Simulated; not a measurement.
## Time and memory for KAuF₄

```yaml
crystal:
  lattice:
    - [-2.995, 2.995, 5.8607]
    - [2.995, -2.995, 5.8607]
    - [2.995, 2.995, -5.8607]
  atoms:
    - { symbol: K, position: [0.25, 0.25, 0.0] }
    - { symbol: K, position: [0.75, 0.75, 0.0] }
    - { symbol: Au, position: [0.5, 0.0, 0.5] }
    - { symbol: Au, position: [0.0, 0.5, 0.5] }
    - { symbol: F, position: [0.7837526336, 0.2837526336, 0.827657281] }
    - { symbol: F, position: [0.2837526336, 0.4560953526, 0.5] }
    - { symbol: F, position: [0.4560953526, 0.9560953526, 0.172342719] }
    - { symbol: F, position: [0.9560953526, 0.7837526336, 0.5] }
    - { symbol: F, position: [0.7162473664, 0.5439046474, 0.5] }
    - { symbol: F, position: [0.2162473664, 0.7162473664, 0.172342719] }
    - { symbol: F, position: [0.0439046474, 0.2162473664, 0.5] }
    - { symbol: F, position: [0.5439046474, 0.0439046474, 0.827657281] }
kpoints:
  mp_grid: { grid: [5, 5, 5] }
scf:
  occupations: { method: fermi_dirac, width: 0.02 }
hamiltonian:
  xc: pbe
  pseudopotentials: { kind: paw }
output:
  forces: true
  stress: true
  populations: true
  efg:
    quadrupole_moments_barn: { K: 0.0603, Au: 0.547 }
    contact_densities: true
```

```sh
dft run input.yaml --threads 1 --pin off --max-ram 3072MiB --backend cpu --events-out ev --progress --plain --runs-dir out
```

It runs on 1 thread of Arm Neoverse V1 (aarch64; 8 cores open to the job, memory cap 3.0 GiB, no GPU), a shared host with a load of 0.3 a core.

Q: How much time and memory should be set aside?

A: About 21 s of wall time (21 s of CPU time) and 0.61 GiB. The run holds 112 valence electrons in 68 bands, about 4091 plane waves a k-point and 18 irreducible k-points, and took 7 SCF iterations. Times on a shared host vary by tens of per cent.
